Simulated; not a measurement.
**RuPbO3 (Pm-3m): equation of state with a fit**

Where is the equilibrium volume of RuPbO3 (Pm-3m), and how stiff is it? Wanted for RuPbO3 (Pm-3m): an equation of state with a fit.

All numbers are computed with an electronic-structure code, driven from Python. Level of theory: DFT LDA, plane waves, PAW.

## (1) The system

It takes space group Pm-3m (No. 221, cubic). The conventional cell has a = 4.000 Å, b = 4.000 Å, c = 4.000 Å, α = 90.00°, β = 90.00°, γ = 90.00°. Ru (site symmetry m-3m) has 6 O at 2.00 Å as nearest neighbours. Pb (site symmetry m-3m) has 12 O at 2.83 Å as nearest neighbours. Around O (site symmetry 4/mmm) lie 2 Ru at 2.00 Å and 4 Pb at 2.83 Å.

The script holds or builds the structure itself.

## (2) The script

Input file rupbo3.py:

```python
import dft as az
from ase.eos import EquationOfState
from ase.units import GPa
import numpy as np

vectors0 = np.array([
    [4.00014, 0.0, 0.0],
    [0.0, 4.00014, 0.0],
    [0.0, 0.0, 4.00014],
])
sites = [
    ('Ru', [0.0, 0.0, 0.0]),
    ('Pb', [0.5, 0.5, 0.5]),
    ('O', [0.0, 0.0, 0.5]),
    ('O', [0.0, 0.5, 0.0]),
    ('O', [0.5, 0.0, 0.0]),
]


def build(cell):
    crystal = az.Crystal(lattice=az.Lattice.of(cell))
    for symbol, position in sites:
        crystal = crystal.atom(symbol, position)
    return crystal

volumes, energies, pressures = [], [], []
for scale in np.linspace(0.88, 1.12, 7):
    cell = vectors0 * scale ** (1 / 3)
    calc = (
        build(cell).calculation()
        .functional(az.Functional.LDA)
        .occupations('fermi_dirac', width=0.05)
        .basis(500)
        .kpoints(6, 6, 6)
        .stress()
    )
    data = calc.run(threads=1).report
    volumes.append(abs(np.linalg.det(cell)) / len(sites))
    energies.append(data['free_energy_ev'] / len(sites))
    pressures.append(np.trace(data['stress_gpa']) / 3)
    print(f'V = {volumes[-1]:8.4f} A^3/atom  F = {energies[-1]:.5f} eV/atom  P = {pressures[-1]:8.3f} GPa')

eos = EquationOfState(volumes, energies, eos='sj')
v0, e0, bulk = eos.fit()
print(f'V0 = {v0:.4f} A^3/atom, E0 = {e0:.5f} eV/atom, B = {bulk / GPa:.1f} GPa')
eos.plot('eos.png')
```

## (3) The input behind the calls

The package turns the script's settings into the engine's input (first run):

```yaml
crystal:
  lattice:
    - [3.833270045406225, 0.0, 0.0]
    - [0.0, 3.833270045406225, 0.0]
    - [0.0, 0.0, 3.833270045406225]
  atoms:
    - { symbol: Ru, position: [0.0, 0.0, 0.0] }
    - { symbol: Pb, position: [0.5, 0.5, 0.5] }
    - { symbol: O, position: [0.0, 0.0, 0.5] }
    - { symbol: O, position: [0.0, 0.5, 0.0] }
    - { symbol: O, position: [0.5, 0.0, 0.0] }
basis:
  ecutwfc: 500.0
kpoints:
  mp_grid:
    grid: [6, 6, 6]
hamiltonian:
  xc: lda
scf:
  occupations:
    method: fermi_dirac
    width: 0.05
output:
  stress: true
```

## (4) The run

Command:

```bash
> python rupbo3.py
```

Log:

```text
V =  11.2652 A^3/atom  F = -3804.74324 eV/atom  P =   10.438 GPa
V =  11.7772 A^3/atom  F = -3804.75863 eV/atom  P =   -0.345 GPa
V =  12.2893 A^3/atom  F = -3804.74375 eV/atom  P =   -8.581 GPa
V =  12.8013 A^3/atom  F = -3804.70585 eV/atom  P =  -14.873 GPa
V =  13.3134 A^3/atom  F = -3804.65009 eV/atom  P =  -19.834 GPa
V =  13.8255 A^3/atom  F = -3804.58015 eV/atom  P =  -23.775 GPa
V =  14.3375 A^3/atom  F = -3804.49905 eV/atom  P =  -26.836 GPa
V0 = 11.7610 A^3/atom, E0 = -3804.75844 eV/atom, B = 214.0 GPa
```

It took 22 s on 1 thread, shared host.

## (5) Inputs of later runs

The engine's inputs for some of the other runs:

Run 3, against run 1:

```diff
@@ -3,3 +3,3 @@
-    - [3.833270045406225, 0.0, 0.0]
-    - [0.0, 3.833270045406225, 0.0]
-    - [0.0, 0.0, 3.833270045406225]
+    - [3.946077426804915, 0.0, 0.0]
+    - [0.0, 3.946077426804915, 0.0]
+    - [0.0, 0.0, 3.946077426804915]
```

Run 6, against run 1:

```diff
@@ -3,3 +3,3 @@
-    - [3.833270045406225, 0.0, 0.0]
-    - [0.0, 3.833270045406225, 0.0]
-    - [0.0, 0.0, 3.833270045406225]
+    - [4.104085910003594, 0.0, 0.0]
+    - [0.0, 4.104085910003594, 0.0]
+    - [0.0, 0.0, 4.104085910003594]
```

Run 7, against run 1:

```diff
@@ -3,3 +3,3 @@
-    - [3.833270045406225, 0.0, 0.0]
-    - [0.0, 3.833270045406225, 0.0]
-    - [0.0, 0.0, 3.833270045406225]
+    - [4.154140671315735, 0.0, 0.0]
+    - [0.0, 4.154140671315735, 0.0]
+    - [0.0, 0.0, 4.154140671315735]
```

Lines on the test bed's own set-up are left out of the output.

## (6) The runs side by side

From the records of these 7 runs:

```csv
run,volume (Å³/atom),energy from run 2 (meV/atom),pressure (GPa),SCF cycles,CPU time (s)
1,11.265,15.39,10.44,7,1.9
2,11.777,0.00,-0.35,7,2.7
3,12.289,14.88,-8.58,7,2.8
4,12.801,52.78,-14.87,7,3
5,13.313,108.54,-19.83,7,2.4
6,13.825,178.49,-23.78,7,2.4
7,14.338,259.58,-26.84,7,2.5
```

Energies are free energies F = E - TS of the smeared occupations. 

## (7) What came out

| quantity | value |
| --- | --- |
| runs compared | 7 |
| range of energy | 259.58 meV/atom |
| lowest point, volume (Å³/atom) | 11.777 |
| equilibrium volume (fit) | 11.76 Å³/atom |
| bulk modulus (fit) | 215 GPa |

What this shows: A third-order Birch-Murnaghan fit through the 7 points (the script's own form differs a little) has its minimum at 11.76 Å³ an atom, 8.1 % below the typed cell, with a bulk modulus of 215 GPa. From that minimum the energy rises by 15.2 meV an atom on the compressed side and 259.4 meV on the expanded side. The window is off centre, so dB/dP is rough. No spin polarisation was allowed. For a metal this k-point mesh is coarse: on a finer one energies can move by several to tens of meV an atom and pressures by half a GPa or more, differences at one mesh by less. Pressure is positive in compression. Spin-orbit coupling, which matters for elements this heavy, is left out. At these settings the cell as given stands under about -15 GPa, so it isn't at this functional's equilibrium volume. This cell is a computed structure, which may not be the phase found in nature.
